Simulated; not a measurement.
Sn started on a Si site and a Si vacancy, 4.36 Å apart on the ideal sites in zincblende SiC, 63 atoms, charge 0

All numbers come from an electronic-structure code (PAW, plane waves, no spin–orbit coupling) at the single k point (¼, ¼, ¼) without its symmetry partners. The atoms were relaxed with PBEsol in a fixed cell; other functionals are single points on those atoms unless said otherwise. The valence top and gap of the host come from its small cell on a dense mesh, with the band extrema sought between the mesh points, lined up by the mean potential, PBEsol gap 1.24 eV, r²SCAN gap 1.71 eV.

Cell: a = 8.714 Å, b = 8.714 Å, c = 8.714 Å, α = 90.00°, β = 90.00°, γ = 90.00°.

Nearest atoms after relaxation, from the placed atom (for vacancies from the middle of the vacant sites): C at 2.08 Å, C at 2.08 Å, C at 2.08 Å, C at 2.09 Å, Si at 3.12 Å, Si at 3.12 Å, Si at 3.12 Å, Si at 3.12 Å.

Chemical potentials μ are those of reference phases of the elements at zero temperature by the same functional (the usual solids, diamond for C, grey Sn, and the molecules H2, N2, O2, F2, Cl2, Br2 and S8).

```tsv
functional	E(defect) − E(host) − Σ nμ + q·E_VBM (eV)	monopole (eV)	alignment (eV)	formation energy at E_F = VBM (eV)	moment (μB)	wall time, shared host
PBEsol	10.95	0.00	0.00	10.95	2.0	51 s on 7 threads of Neoverse-V2 (relaxation)
```

Question: Estimate the formation energy and moment that r²SCAN gives on these atoms.

Answer: 10.64 eV at E_F = VBM, moment 2.0 (absolute 3.8) μB.

r²SCAN one-electron levels near the gap (the ten most localised at most), from the host's valence top:

```tsv
level (eV)	spin	filling	atoms sharing it	element of the atom with most weight
-0.30	up	1.00	31.6	spread
-0.29	down	1.00	37.8	spread
-0.26	down	1.00	34.4	spread
0.05	up	1.00	10.1	C
1.02	down	0.00	10.9	C
1.35	up	0.00	3.4	C
1.65	down	0.00	5.1	C
1.94	down	0.00	5.6	C
```

All elements are taken at their own reference at once; growth conditions shift these energies, within the limits that competing phases set.

One k point and a cell of this size can leave errors of several tenths of an eV in such numbers.
